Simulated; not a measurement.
An input:

```yaml
crystal:
  lattice:
    - [2.5530621534, 0.0, 0.0]
    - [-1.2765310767, 2.2110166823, 0.0]
    - [0.0, 0.0, 8.3729889936]
  atoms:
    - { symbol: Ni, position: [1.0, 0.0, 1.0], spin: -0.804 }
    - { symbol: Ni, position: [1.0, 0.0, 0.5], spin: -0.804 }
    - { symbol: Ni, position: [0.3333333333, 0.6666666667, 0.25], spin: -0.777 }
    - { symbol: Ni, position: [0.6666666667, 0.3333333333, 0.75], spin: -0.777 }
hamiltonian:
  xc: r2scan
  pseudopotentials:
    kind: paw
    paw:
      Ni: "pseudopotentials/Ni.paw"
basis:
  ecutwfc: 500
  fft_grid_basis: typed
kpoints:
  mp_grid: { grid: [16, 16, 5], shift: [0, 0, 0] }
magnetization:
  spin_polarized: true
scf:
  occupations: { method: fermi_dirac, width: 0.05 }
  lower_state_search: "off"
output:
  stress: true
```

Output

```
Engine: dft, x86_64-unknown-linux-gnu
Pseudopotentials: kind: paw
Pseudopotential: Ni, paw, valence charge 18, recommended cutoff 500 eV (meta_gga) 
Functional definition: r2SCAN
  parameter k0 = 0.174
  parameter k1 = 0.065
  parameter a1 = 4.9479
  exchange = r2scan_x(k0 = k0, k1 = k1, a1 = a1)
  correlation = r2scan_c
Crystal: 4 atoms, lattice volume = 47.264 Å³
Basis set: ecut = 500 eV, 1195 PW (Γ), exchange–correlation on 80×80×256 points (64 copies of the dense FFT grid, shifted against one another)
Bands: 46, of which v1, the nominal top of the filled ones, is band 36 counted from 1 (35 counted from 0)
Symmetry: 24 space group operations
Space group: P63/mmc (ITA 194), of the structure as read, at distance tolerance 3.6e-5 Å
Magnetic group: BNS 194.263 (UNI 1493), of the structure as read, at distance tolerance 3.6e-5 Å
k-points: 90 of 1280
Non-local potential: Ni, projectors of the file, l = 0: 3, l = 1: 2, l = 2: 3, l = 3: 1
PAW form: soft (Blöchl's): semilocal exchange-correlation on the pseudo side does not see the compensation charge
PAW frozen core: Ni, regenerated for the run's functional (the file was generated under x = pbe(κ = 0.804, μ = 0.2195149727645171), c = pbe(β = 0.06672455060314922))
PAW one-centre angular grid: Ni, 590 points (default); XC on 160 Gauss nodes
Initial density: superposition of atomic densities (chi_scale 0.1, normalization cell)
Starting moments: Σ|m| = 3.162 μB on 4 of 4 sites
Initial wavefunctions: pseudopotential atomic-orbital guess
Functional: x = r2scan, c = r2scan; τ floored in thin density (d = 2e-4 eV/Å³)
iter 1 solved again at ethr=1.63e-3 eV; its pass at ethr=3.10e-3 eV (dr2=1.17e0 eV) is discarded
SCF iter   1: F=-23380.091823 eV  HF=-23380.301721 eV  |F-HF|=2.10e-1  |Δ(HF+E_count)|=         —  Δρ=4.58e-2 (↑2.44e-2 ↓4.58e-2)  dr2=1.17e0  dr2_τ=2.34e-2  dr2_m=7.76e-2  M=-2.830 μB ∫|m|=2.998 μB  β_m=0.30  ethr=1.63e-3  ⟨swp⟩=1.2  Hψ=39096  notcnv=0
spin=Collinear: Kerker preconditioning applied to the charge; magnetization (m = ρ↑ − ρ↓) channel mixes plain (no charge-response kernel on spin).
SCF iter   2: F=-23380.612711 eV  HF=-23380.560081 eV  |F-HF|=5.26e-2  |Δ(HF+E_count)|=   2.58e-1  Δρ=2.71e-2 (↑1.14e-2 ↓2.71e-2)  dr2=2.34e-1  dr2_τ=4.03e-3  dr2_m=8.78e-2  M=-2.903 μB ∫|m|=3.144 μB  β_m=1.00  ethr=1.63e-3  ⟨swp⟩=3.5  Hψ=14728  notcnv=0  κ⁻¹=1.0e0(r=1)
SCF iter   3: F=-23380.668425 eV  HF=-23380.594109 eV  |F-HF|=7.43e-2  |Δ(HF+E_count)|=   3.40e-2  Δρ=1.21e-2 (↑1.07e-2 ↓1.21e-2)  dr2=8.07e-2  dr2_τ=9.10e-4  dr2_m=2.46e-2  M=-2.897 μB ∫|m|=3.356 μB  β_m=1.00  ethr=3.25e-4  ⟨swp⟩=2.5  Hψ=14642  notcnv=0  defer=100  κ⁻¹=1.2e-1(r=2)
...
SCF iter  43: F=-23380.806994 eV  HF=-23380.806994 eV  |F-HF|=9.75e-10  |Δ(HF+E_count)|=   2.48e-8  Δρ=1.13e-6 (↑8.81e-7 ↓1.13e-6)  dr2=6.44e-10  dr2_τ=1.13e-11  dr2_m=1.63e-10  M=-3.143 μB ∫|m|=3.906 μB  ethr=7.12e-11  ⟨swp⟩=2.8  Hψ=30327  notcnv=0
SCF iter  44: F=-23380.806994 eV  HF=-23380.806994 eV  |F-HF|=9.71e-10  |Δ(HF+E_count)|=    0.00e0  Δρ=1.13e-6 (↑8.80e-7 ↓1.13e-6)  dr2=6.45e-10  dr2_τ=1.13e-11  dr2_m=1.64e-10  M=-3.143 μB ∫|m|=3.906 μB  ethr=1.00e-12  ⟨swp⟩=1.7  Hψ=30821  notcnv=0
SCF 1 converged in 44 iterations: F = -23380.806994 eV  dr2 = 6.45e-10
SCF converged after 44 iterations
Magnetization: -3.1430 μB (34.4285 up, 37.5715 down)
Absolute magnetization: 3.9106 μB (∫|ρ↑−ρ↓|, with the PAW one-centre terms)
Spin contamination: 0.1346 ħ² per cell (⟨S²⟩ above its minimum at these occupations)
Per-site moments (μB) at R_I (Å): [(-0.9195651880374074, 1.0531381382810714), (-0.9195651880374085, 1.0531381382810714), (-0.8008933544690641, 1.0531381382810714), (-0.8008933544690641, 1.0531381382810714)]
Free energy (F): -23380.806994 eV
Harris-Foulkes:  -23380.806994 eV  (|F-HF|=9.71e-10)
Internal energy: -23380.780283 eV  (E = F + TS)
E sigma→0 (E₀):  -23380.793638 eV
Entropy (-TS):   -0.026712 eV (-6.678 meV/atom)
Fermi energy:    16.334237 eV
--- Per-component energies (eV) ---
  E_band       = -1359.557132
  E_kinetic    = 1119.891325
  E_local      = -14312.744590  (includes V_loc(G=0)·N_el)
  E_nonlocal   = 2564.957101
  E_hartree    = 5971.338255
  E_xc         = -311.100549
  E_vxc        = -461.595988  (∫ρ·V_xc dr)
  E_paw        = -6579.711964  (= ΣΔE_a)
  E_vpaw       = -2246.867391  (= ΣTr[D̂ρ^β])
  E_aug_tail   = 0.000873  (compensation charges beyond the density's cutoff)
  E_vtau       = 34.128244  (kinetic-family band-sum trace: ∫τ·v_τ [+ j·A + Jᵃ·Aᵃ] dr)
  E_ewald      = -11832.210458
  E_core_change = -1.200274  (= ΣΔE_core)
  E_smearing   = -0.026712  (= −TS)
  E_closure    = 0.000000  (closes the sum)
  Σ components = -23380.806994   (vs F -23380.806994, Δ=0.00e0)
--- Stress (GPa, compression-positive) ---
      -18.153807      -0.000000       0.000000
       -0.000000     -18.153807       0.000000
        0.000000       0.000000     -16.377711
  P = ⅓ Tr σ = -17.5618 GPa (-175.618 kbar)
--- Band table (eV; the first three rows and the last of 180) ---
  k-point 0 ↑: bands = ["-89.9458", "-89.9444", "-89.8385", "-89.8371", "-48.9171", "-48.8723", "-48.8131", "-48.8131", "-48.8119", "-48.8119", "-48.7516", "-48.7060", "-48.6968", "-48.6968", "-48.6955", "-48.6955", "7.0741", "9.2481", "9.3843", "11.9718", "13.9924", "14.5144", "14.5144", "14.5801", "14.5801", "14.6574", "14.7776", "15.0754", "15.0754", "15.1151", "15.1151", "15.4308", "15.4308", "15.6507", "15.7109", "15.7109", "16.3904", "16.3904", "16.6747", "16.6747", "21.9279", "30.2444", "30.3079", "38.3906", "38.8516", "39.8027"]
  k-point 1 ↑: bands = ["-89.9457", "-89.9446", "-89.8384", "-89.8373", "-48.9137", "-48.8780", "-48.8130", "-48.8130", "-48.8120", "-48.8120", "-48.7459", "-48.7095", "-48.6967", "-48.6967", "-48.6956", "-48.6956", "7.1702", "8.5507", "10.1547", "11.8787", "14.0334", "14.5236", "14.5236", "14.5781", "14.5781", "14.6940", "14.7230", "15.0622", "15.0622", "15.0996", "15.0996", "15.3921", "15.4668", "15.4668", "15.6883", "15.6883", "16.4222", "16.4222", "16.6510", "16.6510", "22.4874", "27.9331", "32.7439", "38.4443", "38.7222", "39.7032"]
  k-point 2 ↑: bands = ["-89.9453", "-89.9449", "-89.8380", "-89.8376", "-48.9042", "-48.8908", "-48.8127", "-48.8127", "-48.8123", "-48.8123", "-48.7328", "-48.7192", "-48.6963", "-48.6963", "-48.6959", "-48.6959", "7.4557", "7.9218", "10.9521", "11.5557", "14.1956", "14.5024", "14.5459", "14.5459", "14.5677", "14.5677", "14.7956", "14.9904", "15.0509", "15.0509", "15.0680", "15.0680", "15.5459", "15.5459", "15.6279", "15.6279", "16.4995", "16.4995", "16.5861", "16.5861", "23.8943", "25.7746", "35.2708", "37.6635", "38.5995", "38.8965"]
  k-point 89 ↓: bands = ["-91.5178", "-91.5178", "-91.1740", "-91.1740", "-50.4879", "-50.4873", "-50.4722", "-50.4718", "-50.3588", "-50.3564", "-50.1185", "-50.1172", "-50.1037", "-50.1025", "-50.0675", "-50.0674", "12.1943", "12.2409", "12.5748", "12.5826", "12.7328", "12.7845", "12.7946", "12.8477", "12.9424", "13.0381", "13.5360", "13.6167", "14.2385", "14.2476", "14.6095", "14.6316", "14.9571", "14.9854", "15.1280", "15.1803", "19.6800", "19.9845", "21.4806", "21.5252", "21.7887", "22.1523", "24.0697", "24.5359", "26.0116", "26.5100"]
```

Launched by

```sh
dft run input.yaml --threads 1 --pin off --max-ram 3584MiB --backend cpu --events-out ev --progress --plain --runs-dir out
```

On 1 thread of Intel(R) Xeon(R) Platinum 8259CL CPU @ 2.50GHz (Skylake/Cascade Lake) (shared host) this took about 600 s of wall time and 580 s of CPU time.
